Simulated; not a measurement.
Molecular dynamics on a 2×2×2 supercell (16 atoms) of YP (zincblende), relaxed with r2SCAN. Forces come from PBEsol in a PAW code: constant energy and volume (NVE), velocities drawn at 600 K, steps of 2 fs. Computed, non-magnetic; the trajectory is short and the cell small, so nothing here is a converged average. The structure comes from a prototype and may be hypothetical.

```yaml
crystal:
  lattice:
    - [0.0, 6.2897912248, 6.2897912248]
    - [6.2897912248, 0.0, 6.2897912248]
    - [6.2897912248, 6.2897912248, 0.0]
  atoms:
    - { symbol: "Y", position: [0.0, 0.0, 0.0] }
    - { symbol: P, position: [0.125, 0.125, 0.125] }
    - { symbol: "Y", position: [0.0, 0.0, 0.5] }
    - { symbol: P, position: [0.125, 0.125, 0.625] }
    - { symbol: "Y", position: [0.0, 0.5, 0.0] }
    - { symbol: P, position: [0.125, 0.625, 0.125] }
    - { symbol: "Y", position: [0.0, 0.5, 0.5] }
    - { symbol: P, position: [0.125, 0.625, 0.625] }
    - { symbol: "Y", position: [0.5, 0.0, 0.0] }
    - { symbol: P, position: [0.625, 0.125, 0.125] }
    - { symbol: "Y", position: [0.5, 0.0, 0.5] }
    - { symbol: P, position: [0.625, 0.125, 0.625] }
    - { symbol: "Y", position: [0.5, 0.5, 0.0] }
    - { symbol: P, position: [0.625, 0.625, 0.125] }
    - { symbol: "Y", position: [0.5, 0.5, 0.5] }
    - { symbol: P, position: [0.625, 0.625, 0.625] }
kpoints:
  mp_grid: { grid: [2, 2, 2] }
hamiltonian:
  xc: pbesol
scf:
  occupations: { method: fermi_dirac, width: 0.052 }
md:
  ensemble: nve
  temperature: 600
  timestep: 2.0
  n_steps: 20
  initial_velocities: maxwell_boltzmann
  seed: 169
```

Command: `dft run input.yaml --threads 4 --pin off --max-ram 3686MiB --backend cpu --events-out ev --progress --plain --runs-dir out`. It took 63 s on 4 threads of Arm Neoverse V2 (shared host); peak host memory 1.4 GiB.

**Question.** How do temperature and energy develop?

**Answer.** The temperature starts at 600 K, is lowest at step 17 (158 K, 34 fs) and ends at 183 K. The atoms start on their lattice sites with kinetic energy alone, so much of it first passes into potential energy. The conserved energy stays within 0.11 meV an atom. By the last step the atoms have moved 0.14 Å in the root mean square, the drift of the whole cell taken out, 0.26 Å at most.

| step | t (fs) | T (K) | free energy F from step 0 (meV/atom) | kinetic energy (meV/atom) | largest force (eV/Å) |
| --- | --- | --- | --- | --- | --- |
| 0 | 0 | 600 | 0.0 | 72.7 | 0.00 |
| 1 | 2 | 596 | 0.5 | 72.2 | 0.15 |
| 2 | 4 | 585 | 1.9 | 70.8 | 0.30 |
| 3 | 6 | 566 | 4.2 | 68.5 | 0.46 |
| 4 | 8 | 540 | 7.3 | 65.5 | 0.63 |
| 5 | 10 | 509 | 11.0 | 61.7 | 0.79 |
| 6 | 12 | 473 | 15.4 | 57.4 | 0.96 |
| 7 | 14 | 434 | 20.1 | 52.6 | 1.12 |
| 8 | 16 | 393 | 25.1 | 47.7 | 1.27 |
| 9 | 18 | 352 | 30.1 | 42.6 | 1.42 |
| 10 | 20 | 312 | 35.0 | 37.8 | 1.55 |
| 11 | 22 | 274 | 39.6 | 33.2 | 1.66 |
| 12 | 24 | 240 | 43.7 | 29.1 | 1.75 |
| 13 | 26 | 211 | 47.2 | 25.6 | 1.82 |
| 14 | 28 | 188 | 50.0 | 22.8 | 1.87 |
| 15 | 30 | 172 | 52.0 | 20.8 | 1.89 |
| 16 | 32 | 162 | 53.2 | 19.6 | 1.89 |
| 17 | 34 | 158 | 53.6 | 19.2 | 1.87 |
| 18 | 36 | 161 | 53.3 | 19.5 | 1.82 |
| 19 | 38 | 170 | 52.2 | 20.6 | 1.76 |
| 20 | 40 | 183 | 50.6 | 22.2 | 1.68 |

Positions (Å) and forces (eV/Å) at step 20:
```
Y    0.019  -0.106  -0.002    -0.392   1.012   0.495
P    1.647   1.742   1.718    -0.673  -0.262  -0.950
Y    3.106   3.023  -0.126     0.058   0.588  -0.021
P    4.630   4.630   1.471    -0.093   0.244   0.075
Y    3.059   0.021   3.055     1.033   0.292   0.791
P    4.817   1.614   4.739    -0.380  -0.318   0.022
Y    6.325   3.205   3.105    -0.805  -0.011   0.164
P    7.806   4.820   4.592     0.255  -0.377   0.788
Y    0.012   3.192   3.223    -0.619  -0.247  -0.248
P    1.530   4.761   4.687     0.669   0.000   0.068
Y    3.219   6.377   3.223    -0.697  -0.984  -1.168
P    4.829   7.633   4.756     0.049   1.379   0.091
Y    3.120   3.173   6.295     0.244  -0.269  -0.285
P    4.664   4.731   7.865     0.087  -0.387   0.269
Y    6.273   6.218   6.367     0.975   0.061   0.376
P    7.890   7.973   7.963     0.287  -0.721  -0.468
```
